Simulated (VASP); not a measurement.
Si2HC2, 10 atoms in the cell. The cell holds a slab with vacuum, 10 atoms: a = 3.080 Å, b = 3.080 Å, c = 23.790 Å, α = 90.00°, β = 90.00°, γ = 120.00°. 

- Program: VASP 6.6.1
- Task: single point
- Functional: r2SCAN
- Potentials or basis: VASP PAW PBE potentials, release 64 (C, Si, H)
- Cutoff: 450 eV
- k mesh: 8 × 8 × 1
- Occupations: gaussian, width 0.05 eV
- Spin: no spin polarisation
- Further INCAR settings: ALGO = Normal; EDIFF = 1e-07; NBANDS = 28

Potentials or basis: VASP PAW PBE potentials, release 64 (C, Si, H).

Run with:

```sh
$ cat potpaw_PBE.64/C/POTCAR potpaw_PBE.64/Si/POTCAR potpaw_PBE.64/H/POTCAR > POTCAR
$ mpirun -np 1 vasp_std > vasp.out
```

Hardware: 1 thread of Intel(R) Xeon(R) 6975P-C (Granite Rapids), on a shared host.

**Question.** Estimate the wall time of this run.

**Answer.** Run time: 5.6 min on 1 thread of Intel(R) Xeon(R) 6975P-C (Granite Rapids), with other jobs on the host, peak memory 0.35 GiB. Counts: scf iterations 60, k points 10.
